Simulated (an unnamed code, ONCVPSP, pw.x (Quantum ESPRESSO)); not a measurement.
# From atom to crystal: ONCV potential for Zr (Z = 40)

zirconium (Zr), optimised norm-conserving Vanderbilt (ONCV), made with ONCVPSP 4.0.1.1 (patched build) (PBE, scalar-relativistic). Core [Ar] 3d10, reference 4s2 4p6 4d2 5s2. Waves: 4s+5s: rc 1.95 bohr, ncon 4, nbas 8, qcut 7.3 1/bohr, 2 projectors; 4p: rc 1.85 bohr, ncon 4, nbas 9, qcut 8.4 1/bohr, 1 projector; 4d: rc 2.00 bohr, ncon 4, nbas 7, qcut 5 1/bohr, 2 projectors, debl 3.9 Ha. Local part: polynomial inside 1.15 bohr (lpopt 4, dvloc0 -1 Ha). Core correction: Teter function, fcfact 2.25, rcfact 1.6.

Atomic tests: cutoffs needed: 18 Ha and 37 Ha (the cutoffs (Ha) at which the residual kinetic energy of the hardest occupied pseudo-wave falls to 1 and 0.1 mHa per electron); ghost test: no bound ghost flagged; GHOST(+) flagged for s at 171.0 eV; largest excitation error: -6.2 meV (all-electron minus pseudo) for 4s2 4p6 4d2 5s0, out of 4 test configurations.

Crystal test: bcc Zr in pw.x 7.5, no spin, 13³ k-points, Fermi–Dirac smearing 0.01 Ry, cutoffs 85/340 Ry. The reference is all-electron LAPW (unnamed code) with the same functional, mesh and smearing; V0 and B0 come from Birch–Murnaghan fits to the pressures at five volumes. Errors are pseudo minus all-electron; Δ is the rms difference of the E(V) curves that follow from these fits, minima aligned, over ±6 % about the mean V0. Mesh and smearing are coarse, so the numbers serve the comparison and aren't converged zero-temperature values; the lattice is a test structure that the element need not adopt.

All-electron: a0 = 3.582 Å (V0 = 22.98 Å³/atom), B0 = 86.4 GPa.

Question: How far does the potential miss the all-electron equation of state?

Answer: mean pressure error (GPa): -0.25; a0 (Å): 3.579; a0 error (%): -0.10; B0 error (%): +1.0; Δ (meV/atom): 1.2.

| V (Å³/atom) | P all-electron (GPa) | P pseudo (GPa) |
| --- | --- | --- |
| 21.920 | 4.41 | 4.17 |
| 22.497 | 1.91 | 1.66 |
| 23.074 | -0.34 | -0.59 |
| 23.651 | -2.37 | -2.62 |
| 24.228 | -4.19 | -4.44 |

Question: At the middle volume, how do free energy and pressure move when the wave cutoff is lowered (ecutrho kept at four times it)?

Answer:

```tsv
cutoff (Ry)	shift of F (meV/atom)	shift of P (GPa)
38	+138.3	-3.99
51	+15.2	-0.36
68	+6.4	-0.06
```

The run at the middle volume (84 k-points, 9 iterations) took about 57 s on one core of a shared host (Neoverse-N1, 64 threads, 124 GiB, load 55).
